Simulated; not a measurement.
Method: DFT PBE, scalar-relativistic, plane waves, PAW. All cells share a 420 eV cutoff and Γ-centred k meshes spaced at most about 0.3 Å⁻¹ (about 0.25 or finer for metals, 2π included). No spin polarisation.

These are static total energies at zero pressure.

Compare these two cells of Ga₃SbN₂, each relaxed at this level.

A.

```yaml
crystal:
  lattice:
    - [2.91549, 1.68326, 4.74877]
    - [-2.91549, 1.68326, 4.74877]
    - [0.00000, -3.36651, 4.74877]
  atoms:
    - { symbol: Ga, position: [0.50000, 0.50000, 0.00000] }
    - { symbol: Ga, position: [0.50000, 0.00000, 0.50000] }
    - { symbol: Ga, position: [0.00000, 0.50000, 0.50000] }
    - { symbol: Sb, position: [0.50000, 0.50000, 0.50000] }
    - { symbol: N, position: [0.26391, 0.26391, 0.26391] }
    - { symbol: N, position: [0.73609, 0.73609, 0.73609] }
```

B.

```yaml
crystal:
  lattice:
    - [2.91690, 0.00000, 0.00000]
    - [0.00000, 2.91690, 0.00000]
    - [0.00000, 0.00000, 10.87922]
  atoms:
    - { symbol: Ga, position: [0.50000, 0.50000, 0.26260] }
    - { symbol: Ga, position: [0.50000, 0.50000, 0.50000] }
    - { symbol: Ga, position: [0.50000, 0.50000, 0.73740] }
    - { symbol: Sb, position: [0.00000, 0.00000, 0.00000] }
    - { symbol: N, position: [0.00000, 0.00000, 0.20949] }
    - { symbol: N, position: [0.00000, 0.00000, 0.79051] }
```

Question: Which form is favoured at zero pressure, and by what margin per atom?

Answer: B is lower, by 0.32 eV/atom. A has space group R-3m (No. 166), 23.3 Å³/atom and no gap on its mesh; B has space group P4/mmm (No. 123), 15.4 Å³/atom and no gap. The shortest distance is 1.95 Å (Ga–N) in A and 2.14 Å (Ga–N) in B. B holds Sb–Sb nets (shortest 2.92 Å); in A the shortest Sb–Sb distance is 5.82 Å. The denser one is the lower, and pressure would at first widen the difference. Even the lower one lies +0.33 eV/atom against the reference forms of the elements (uncorrected), so neither is stable at this level. In A, around Ga lie 2 N at 1.95 Å, 2 Sb at 2.91 Å and 4 Ga at 2.92 Å; Sb is surrounded by 6 Ga at 2.91 Å, 2 N at 3.36 Å and 6 N at 3.64 Å; N is surrounded by 3 Ga at 1.95 Å, 1 Sb at 3.36 Å and 3 Sb at 3.64 Å. In B, around Ga on a site of symmetry 4mm lie 4 N at 2.14 Å and 1 Ga at 2.58 Å; Sb is surrounded by 2 N at 2.28 Å and 4 Sb at 2.92 Å; N is surrounded by 4 Ga at 2.14 Å and 1 Sb at 2.28 Å; 1 more site not described. Both come from invented guesses.

These runs have no spin–orbit coupling, which can matter for Sb. The zero gap of R-3m may come from the functional, which often closes small gaps. Cells relaxed within their symmetry can be saddle points.
